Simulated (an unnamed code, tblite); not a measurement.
## A script for MgZnO2 (GFN2-xTB)

These are simulated results from tblite 0.8.0, not measurements. The cell was built from a prototype and was relaxed with r2SCAN in plane waves (unnamed code). It may be hypothetical. All runs are without spin polarisation.

It is tetragonal, P4/mmm (No. 123); conventional cell a = 2.999 Å, c = 4.234 Å, 9.52 Å³ an atom. Around Mg lie 6 O at 2.12 Å; around O lie 2 Mg at 2.12 Å and 4 Zn at 2.12 Å; around Zn lie 6 O at 2.12 Å; around O lie 2 Zn at 2.12 Å and 4 Mg at 2.12 Å.

tblite solves periodic systems at the zone centre alone, so the script builds a cluster of 3×3×2 conventional cells (72 atoms), which folds in a coarse mesh of k points.

The script, run.py:

```python
import json
from ase import Atoms
from ase.build import make_supercell
from ase.units import Bohr, GPa, Hartree
from tblite.interface import Calculator

atoms = Atoms(['Mg', 'O', 'Zn', 'O'],
              cell=[[2.99931384, 0.0, 0.0], [0.0, 2.99931384, 0.0], [0.0, 0.0, 4.23404858]],
              scaled_positions=[[0.0, 0.0, 0.0], [0.0, 0.0, 0.5], [0.5, 0.5, 0.5], [0.5, 0.5, 0.0]],
              pbc=True)
cluster = make_supercell(atoms, [[3, 0, 0], [0, 3, 0], [0, 0, 2]])
calc = Calculator('GFN2-xTB', cluster.numbers, cluster.positions / Bohr, lattice=cluster.cell[:] / Bohr, periodic=cluster.pbc)
calc.set('temperature', 0.02 / Hartree)
calc.set('max-iter', 150)
res = calc.singlepoint()
levels = res.get('orbital-energies') * Hartree
nv = round(res.get('orbital-occupations').sum() / 2)
cells = len(cluster) // len(atoms)
out = {'energy_per_cell': res.get('energy') * Hartree / cells, 'homo': levels[nv - 1], 'lumo': levels[nv],
       'stress': (-res.get('virial') * Hartree / cluster.get_volume() / GPa).tolist(), 'charges': res.get('charges')[:len(atoms)].tolist(), 'electrons': 2 * nv / cells}
json.dump(out, open('results.json', 'w'))
for key, value in out.items():
    print(key, value)
```

Command: `python run.py`.

Output:

```
------------------------------------------------------------
  cycle        total energy    energy error   density error
------------------------------------------------------------
      1     -151.3886954932  -1.5158735E+02   5.1809648E-01
      2     -158.5101060032  -7.1214105E+00   3.9895869E-01
      3     -152.6322904803   5.8778155E+00   4.2782593E-01
      4     -171.3217081648  -1.8689418E+01   7.1811708E-02
      5     -171.5029493771  -1.8124121E-01   5.0404564E-02
      6     -171.2117050642   2.9124431E-01   4.6090732E-02
      7     -171.5091505402  -2.9744548E-01   1.5402511E-02
      8     -171.5093248099  -1.7426971E-04   8.4902678E-03
      9     -171.5149534935  -5.6286837E-03   6.6964028E-03
     10     -171.5184108310  -3.4573375E-03   3.7067506E-03
     11     -171.5187288003  -3.1796924E-04   1.4244934E-03
     12     -171.5186091787   1.1962162E-04   1.7325699E-03
     13     -171.5187877445  -1.7856588E-04   1.0989788E-03
     14     -171.5188908388  -1.0309422E-04   2.7814936E-04
     15     -171.5188936254  -2.7866738E-06   1.9072619E-04
     16     -171.5188927531   8.7237675E-07   1.9021017E-04
     17     -171.5188931417  -3.8861094E-07   1.6352969E-04
     18     -171.5188935722  -4.3050983E-07   1.4065926E-04
     19     -171.5188937412  -1.6903752E-07   1.2934191E-04
     20     -171.5188944976  -7.5640980E-07   6.4993125E-05
     21     -171.5188947174  -2.1980938E-07   1.2681733E-05
------------------------------------------------------------

energy_per_cell -259.2926030349324
homo -13.877002988935072
lumo -13.494534984128594
stress [[-34.90937838695906, 2.2574900273911457e-07, 1.0118501583279032e-06], [2.2574900296445535e-07, -34.909378386962494, 1.0118501344894986e-06], [1.0118501587736363e-06, 1.0118501346003197e-06, -37.00493813021476]]
charges [0.290704333284556, -0.40380867022940836, 0.4538979478101517, -0.34066042924876117]
electrons 16.0
```

The cycle table is in hartree for the whole cluster, and the lines after it are in eV (the energy for one cell). The printed stress is in GPa and positive in compression, and the pressure is its mean diagonal.

GFN2-xTB gives a gap of 0.38 eV. On the same cell, plane-wave PBE (unnamed code, 8×8×6 k points and the special points) gives a gap of 1.66 eV and r2SCAN a gap of 2.34 eV; on shared hosts these took about 4 and 9.5 core-seconds on the 4-atom cell. Semilocal gaps usually lie below measured ones. xTB was fitted to molecules, so gaps, charges and pressures of solids can be far off, and the gap also depends on the size of the cluster.

The same script was run on cells scaled at fixed shape and fractional coordinates:

```json
{"volume (Å³/atom)": "8.38", "energy (meV/atom)": "-248.9", "pressure (GPa, positive in compression)": "-33.42", "gap (eV)": "1.19"}
{"volume (Å³/atom)": "8.95", "energy (meV/atom)": "-126.5", "pressure (GPa, positive in compression)": "-35.18", "gap (eV)": "0.74"}
{"volume (Å³/atom)": "9.52", "energy (meV/atom)": "0.0", "pressure (GPa, positive in compression)": "-35.61", "gap (eV)": "0.38"}
{"volume (Å³/atom)": "10.09", "energy (meV/atom)": "126.1", "pressure (GPa, positive in compression)": "-34.88", "gap (eV)": "0.10"}
{"volume (Å³/atom)": "10.66", "energy (meV/atom)": "245.7", "pressure (GPa, positive in compression)": "-32.60", "gap (eV)": "0.00"}
```

The minimum lies beyond the smallest of these volumes.

xTB was fitted mostly to molecules, and a small cluster samples few k points, so gaps, pressures and kinks along a curve can be far from a solid's.
